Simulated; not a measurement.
LuAs, settings compared

Run with:

```bash
dft run input.yaml --threads 1 --pin off --max-ram 2560MiB --backend cpu --events-out ev --progress --plain --runs-dir out
```

input.yaml:

```yaml
crystal:
  lattice:
    - [0.0, 2.951957, 2.951957]
    - [2.951957, 0.0, 2.951957]
    - [2.951957, 2.951957, 0.0]
  atoms:
    - { symbol: Lu, position: [0.5, 0.5, 0.5] }
    - { symbol: As, position: [0.0, 0.0, 0.0] }
  symmetry: { tolerance: 0.0003 }
kpoints:
  mp_grid: { grid: [5, 5, 5], shift: [0, 0, 0] }
magnetization:
  spin_polarized: false
scf:
  occupations: { method: fermi_dirac }
hamiltonian:
  pseudopotentials: { kind: paw }
  xc: pbe
basis:
  ecutwfc: 420
output:
  forces: true
  stress: true
  eigenvalues: true
  write_density: true
  write_potential: true
  elf: true
  volumetric_format: npy
```

Origin of the cell: a known structure type with other elements, at an estimated volume, so it need not be a known compound.

The smearing width isn't typed, so it takes its default of 0.1 eV.

Output of this run (shortened):

```
Pseudopotentials: kind: paw
Pseudopotential: Lu, paw, valence charge 25, recommended cutoff 420 eV (normal), Lu.paw
Pseudopotential: As, paw, valence charge 15, recommended cutoff 420 eV (normal), As.paw
Functional definition: PBE
  exchange = pbe_x(kappa = kappa, mu = beta*pi^2/3)
  correlation = pbe_c(beta = beta)
Crystal: 2 atoms, lattice volume = 51.447 Å³
Basis set: ecut = 420 eV, 965 PW (Γ), exchange–correlation on 60×60×60 points (8 copies of the dense FFT grid, shifted against one another)
Bands: 24, of which v1, the nominal top of the filled ones, is band 20 counted from 1 (19 counted from 0)
Symmetry: 48 space group operations
Space group: Fm-3m (ITA 225), of the structure as read, at distance tolerance 1.1e-3 Å
k-points: 10 of 125
[… 4 lines left out …]
Initial density: superposition of atomic densities (neutral atoms: chi_scale 0, normalization atom), corrected by the library's trained network
Functional: x = pbe(κ = 0.804, μ = 0.219515), c = pbe(β = 0.066725)
SCF iter   1: F=—  HF=-19591.300560 eV  Δρ=5.93e-4  dr2=1.45e-4
SCF iter   2: F=—  HF=-19591.298156 eV  Δρ=5.17e-4  dr2=7.43e-5
SCF iter   3: F=—  HF=-19591.298013 eV  Δρ=3.07e-4  dr2=2.17e-5
SCF iter   4: F=—  HF=-19591.298030 eV  Δρ=1.27e-4  dr2=4.38e-6
SCF iter   5: F=—  HF=-19591.298034 eV  Δρ=3.66e-5  dr2=1.13e-6
SCF iter   6: F=—  HF=-19591.298033 eV  Δρ=9.65e-6  dr2=2.83e-8
SCF iter   7: F=-19591.298033 eV  HF=-19591.298033 eV  Δρ=3.45e-6  dr2=1.48e-9
SCF 1 converged in 7 iterations: F = -19591.298033 eV  dr2 = 1.48e-9
SCF converged after 7 iterations
Free energy (F): -19591.298033 eV
Harris-Foulkes:  -19591.298033 eV  (|F-HF|=2.48e-8)
Internal energy: -19591.289606 eV  (E = F + TS)
E sigma→0 (E₀):  -19591.293819 eV
Entropy (-TS):   -0.008427 eV (-4.213 meV/atom)
Fermi energy:    11.644802 eV
--- Per-component energies (eV) ---
  E_band       = -258.202461
  E_kinetic    = 518.316982
  E_local      = -8588.621157  (includes V_loc(G=0)·N_el)
  E_nonlocal   = -94.881892
  E_hartree    = 3828.808265
  E_xc         = -296.950346
  E_vxc        = -336.984938  (∫ρ·V_xc dr)
  E_paw        = -9208.711466  (= ΣΔE_a)
  E_vpaw       = 586.352675  (= ΣTr[D̂ρ^β])
  E_aug_tail   = 0.000047  (compensation charges beyond the density's cutoff)
  E_ewald      = -5749.250038
  E_smearing   = -0.008427  (= −TS)
  Σ components = -19591.298033   (vs F -19591.298033, Δ=0.00e0)
--- Forces (eV/Å), atoms counted from 1 ---
  atom   1  Lu     0.000000    -0.000000    -0.000000
  atom   2  As    -0.000000     0.000000     0.000000
  max |Σ_I F_I| component: 0.0 eV/Å
--- Stress (GPa, compression-positive) ---
       -6.869458       0.000000      -0.000000
        0.000000      -6.869458      -0.000000
        0.000000      -0.000000      -6.869458
  P = ⅓ Tr σ = -6.8695 GPa (-68.695 kbar)
```

The same input was run again with these changes:

1. `basis.ecutwfc` 420 → "350 eV"; `kpoints.mp_grid.shift` [0, 0, 0] → [0.5, 0.5, 0.5]
2. `hamiltonian.xc` pbe → pbesol
3. `hamiltonian.pseudopotentials` { kind: paw } → { kind: nc }; `kpoints.mp_grid.grid` [5, 5, 5] → [6, 6, 6]
4. `basis.ecutwfc` 420 → "44.1 Ry"; `hamiltonian.pseudopotentials` { kind: paw } → { kind: nc }

```csv
run,end,SCF iterations,P (GPa),max force component (eV/Å),moment (μB),ΔE(σ→0) (meV/atom)
base,converged,7,-6.87,0.000,–,0
1,converged,6,-6.74,0.000,–,-2.57
2,converged,7,-9.73,0.000,–,–
3,converged,12,-30.82,0.000,–,–
4,converged,11,-10.47,0.000,–,–
```

Energies are compared only where functional, datasets, charge and starting cell are the same.

Not properties of the system: run 1 (too coarse or loose: `basis.ecutwfc` = "350 eV").

Caveats of the base run: no spin-orbit coupling, though heavy elements are present; the k mesh is coarse if the cell is a metal.

Run 1: the cutoff lies below the datasets' advice; the k mesh keeps only part of the crystal's symmetry.
Run 3: the cutoff lies below the datasets' advice.
Run 4: the cutoff lies below the datasets' advice.

Time of the base run: 1.3 s on 1 thread of Intel(R) Xeon(R) Platinum 8488C (Sapphire Rapids), on a shared host, peak memory 0.38 GiB, from the program's own first density.
